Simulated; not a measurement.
Fe started on a Li site in rocksalt LiCl, 64 atoms, charge 0

Computed with DFT, PBEsol, PAW, plane waves.

Command:

```sh
dft run in.yaml --threads 8 --pin off --max-ram 118750MiB --runs-dir r --events-out ev --progress --plain --backend cuda --devices 0, --max-vram 170GiB
```

The input less its lattice and atoms (starting moments on atoms near the defect: 1 μB in all):

```yaml
crystal:
  symmetry: { detect: false }
kpoints:
  mp_grid: { grid: [1, 1, 1], shift: [0.25, 0.25, 0.25] }
hamiltonian:
  xc: pbesol
magnetization:
  spin_polarized: true
scf:
  occupations: { method: fermi_dirac, width: 0.01 }
relax:
  f_tol: 0.03
  max_steps: 80
  escape_saddle: false
  adjacent_minimum: "off"
output:
  forces: true
  eigenvalues: true
  populations: true
```

Start:

```
Cl Li Fe
1.0
    10.13271    0.00000    0.00000
     0.00000   10.13271    0.00000
     0.00000    0.00000   10.13271
Cl Li Fe
32 31 1
Direct
  0.24957 0.00131 0.99882
  0.25291 0.00225 0.50087
  0.24928 0.50133 0.00341
  0.24565 0.50012 0.49847
  0.74848 0.00116 0.99974
  0.74895 0.00063 0.50418
  0.74972 0.50203 0.99686
  0.75038 0.50056 0.50180
  0.00095 0.25152 0.00233
  0.00170 0.25258 0.49994
  0.99819 0.75105 0.00147
  0.00140 0.74971 0.49971
  0.49775 0.25089 0.99860
  0.50065 0.25052 0.49729
  0.49879 0.75042 0.99813
  0.50054 0.74934 0.50026
  0.00182 0.00040 0.24791
  0.00211 0.99966 0.75111
  0.99907 0.49860 0.24936
  0.00415 0.49870 0.74726
  0.49864 0.99973 0.24877
  0.50292 0.00136 0.75209
  0.49852 0.50057 0.25051
  0.50194 0.49998 0.74969
  0.25143 0.25080 0.24927
  0.24908 0.24826 0.74801
  0.25055 0.75352 0.25163
  0.24709 0.75365 0.74954
  0.74772 0.24802 0.24878
  0.75240 0.24888 0.75100
  0.74779 0.74697 0.24716
  0.74867 0.75118 0.75072
  0.99743 0.00001 0.00015
  0.00137 0.99619 0.49877
  0.00063 0.50218 0.99815
  0.99933 0.49676 0.50534
  0.49893 0.00032 0.00184
  0.49720 0.00159 0.50193
  0.49964 0.49844 0.00119
  0.25018 0.25116 0.00193
  0.25014 0.24974 0.50180
  0.25193 0.75028 0.00127
  0.25004 0.74736 0.49838
  0.75303 0.25073 0.99636
  0.74953 0.24874 0.49787
  0.75077 0.74886 0.99852
  0.74640 0.75204 0.50103
  0.25128 0.00340 0.25383
  0.24940 0.99799 0.74848
  0.25101 0.49994 0.24994
  0.24808 0.49994 0.75098
  0.74863 0.00011 0.25135
  0.75044 0.00119 0.75308
  0.74687 0.50020 0.25321
  0.75001 0.50287 0.74725
  0.99810 0.25011 0.24973
  0.99940 0.25213 0.74732
  0.99975 0.74965 0.25010
  0.99935 0.75054 0.75042
  0.49719 0.24691 0.24720
  0.50012 0.24839 0.75273
  0.50157 0.74663 0.25117
  0.49995 0.75015 0.75039
  0.50149 0.49895 0.50476
```

Steps:

```json
{"step": "start", "energy less the first (eV)": "0.000", "largest force component (eV/Å)": "0.272"}
{"step": "1", "energy less the first (eV)": "-0.059", "largest force component (eV/Å)": "0.084"}
{"step": "2", "energy less the first (eV)": "-0.089", "largest force component (eV/Å)": "0.014"}
```

A structure on the way, about -0.06 eV from the start:

```
Cl Li Fe
1.0
    10.13271    0.00000    0.00000
     0.00000   10.13271    0.00000
     0.00000    0.00000   10.13271
Cl Li Fe
32 31 1
Direct
  0.25121 0.99986 0.99983
  0.25051 0.00129 0.50037
  0.24999 0.50055 0.99989
  0.25069 0.50068 0.49876
  0.75081 0.99963 0.99795
  0.74904 0.99972 0.49821
  0.74997 0.49928 0.99882
  0.75037 0.49987 0.50148
  0.00047 0.25006 0.99976
  0.99921 0.25021 0.49861
  0.00021 0.74912 0.99971
  0.99867 0.75113 0.49890
  0.49920 0.25128 0.00056
  0.50019 0.25251 0.50068
  0.49987 0.74967 0.99927
  0.49921 0.74880 0.50060
  0.99947 0.00124 0.25097
  0.99811 0.00091 0.75066
  0.99974 0.50067 0.25102
  0.99975 0.50073 0.75044
  0.49967 0.00066 0.24887
  0.49890 0.00073 0.74958
  0.50072 0.50161 0.25191
  0.49739 0.49945 0.74843
  0.25206 0.24865 0.25091
  0.24959 0.25050 0.75014
  0.25055 0.74986 0.25038
  0.25107 0.75088 0.74902
  0.74977 0.25234 0.25000
  0.75071 0.24981 0.75059
  0.74883 0.75213 0.25023
  0.75173 0.74947 0.75035
  0.00015 0.99903 0.00080
  0.99958 0.99721 0.50020
  0.00027 0.50018 0.00140
  0.00151 0.49728 0.50469
  0.50005 0.99974 0.00043
  0.49692 0.00200 0.50066
  0.50044 0.49905 0.00115
  0.25016 0.24926 0.00248
  0.24936 0.25033 0.50311
  0.25281 0.75016 0.00046
  0.24870 0.74731 0.49791
  0.75282 0.24950 0.99748
  0.74831 0.24872 0.49860
  0.75161 0.74745 0.99996
  0.74624 0.75116 0.50109
  0.25051 0.00017 0.25218
  0.24666 0.99839 0.74994
  0.25140 0.49845 0.24930
  0.24626 0.49987 0.74905
  0.74860 0.00374 0.24825
  0.74765 0.00079 0.74939
  0.74928 0.50363 0.25290
  0.74639 0.50112 0.74896
  0.99945 0.25184 0.24822
  0.99901 0.25201 0.74711
  0.00032 0.75014 0.24934
  0.00212 0.75230 0.74933
  0.49926 0.24861 0.25013
  0.49918 0.24859 0.75334
  0.50127 0.74832 0.25129
  0.50170 0.74973 0.75107
  0.50237 0.49980 0.50400
```

End:

```xyz
64
Lattice="10.1327 0.0000 0.0000 0.0000 10.1327 0.0000 0.0000 0.0000 10.1327" Properties=species:S:1:pos:R:3 pbc="T T T"
Cl    2.5333    0.0013    0.0014
Cl    2.5348    0.0037    5.0684
Cl    2.5358    5.0682    0.0026
Cl    2.5518    5.0706    5.0685
Cl    7.5966    0.0004   10.1325
Cl    7.5924   10.1321    5.0672
Cl    7.5947    5.0675    0.0003
Cl    7.5784    5.0644    5.0682
Cl   10.1325    2.5356    0.0017
Cl   10.1317    2.5377    5.0675
Cl   10.1312    7.5994    0.0007
Cl   10.1285    7.5969    5.0666
Cl    5.0643    2.5390    0.0041
Cl    5.0685    2.5553    5.0717
Cl    5.0654    7.5960   10.1322
Cl    5.0603    7.5809    5.0662
Cl   10.1309    0.0029    2.5355
Cl   10.1291    0.0013    7.6001
Cl   10.1325    5.0688    2.5391
Cl   10.1298    5.0678    7.5985
Cl    5.0643    0.0027    2.5378
Cl    5.0635    0.0002    7.5977
Cl    5.0661    5.0715    2.5564
Cl    5.0613    5.0647    7.5810
Cl    2.5361    2.5383    2.5396
Cl    2.5335    2.5373    7.6005
Cl    2.5344    7.6014    2.5365
Cl    2.5320    7.5990    7.5979
Cl    7.5967    2.5385    2.5361
Cl    7.5956    2.5352    7.6001
Cl    7.5950    7.6002    2.5358
Cl    7.5948    7.5965    7.5967
Li   10.1317    0.0006    0.0017
Li   10.1303   10.1319    5.0673
Li   10.1325    5.0682    0.0035
Li   10.1325    5.0651    5.0714
Li    5.0652    0.0006    0.0022
Li    5.0617    0.0032    5.0684
Li    5.0658    5.0663    0.0025
Li    2.5336    2.5355    0.0049
Li    2.5408    2.5440    5.0738
Li    2.5353    7.5993    0.0014
Li    2.5357    7.5930    5.0641
Li    7.5987    2.5360    0.0006
Li    7.5915    2.5382    5.0689
Li    7.5978    7.5975   10.1326
Li    7.5850    7.5912    5.0645
Li    2.5334    0.0031    2.5378
Li    2.5296   10.1325    7.5996
Li    2.5408    5.0708    2.5430
Li    2.5342    5.0667    7.5945
Li    7.5936    0.0059    2.5338
Li    7.5932   10.1324    7.5979
Li    7.5914    5.0730    2.5432
Li    7.5859    5.0633    7.5923
Li   10.1321    2.5378    2.5348
Li   10.1300    2.5374    7.5976
Li   10.1311    7.5999    2.5358
Li   10.1313    7.6010    7.5977
Li    5.0673    2.5453    2.5461
Li    5.0645    2.5391    7.6003
Li    5.0649    7.5951    2.5401
Li    5.0631    7.5912    7.5938
Fe    5.0664    5.0686    5.0705
```

Self-consistency was reached.

Time: 6.3 s of wall time on one NVIDIA GB200 with 8 processor threads, on a host shared with other runs; peak host memory 1.9 GiB.

(1) How much energy did the relaxation gain, and which atom moved most?

The moment started at 1 μB and ended at 3.0 μB; no other spin state is shown. The one k point has no symmetry partners, which can distort the end along one axis.

Answers

(1) 0.09 eV in 2 steps, from a start with small random displacements; atom 60 (Li) moved 0.07 Å, the median atom 0.03 Å (drift of the whole cell removed).
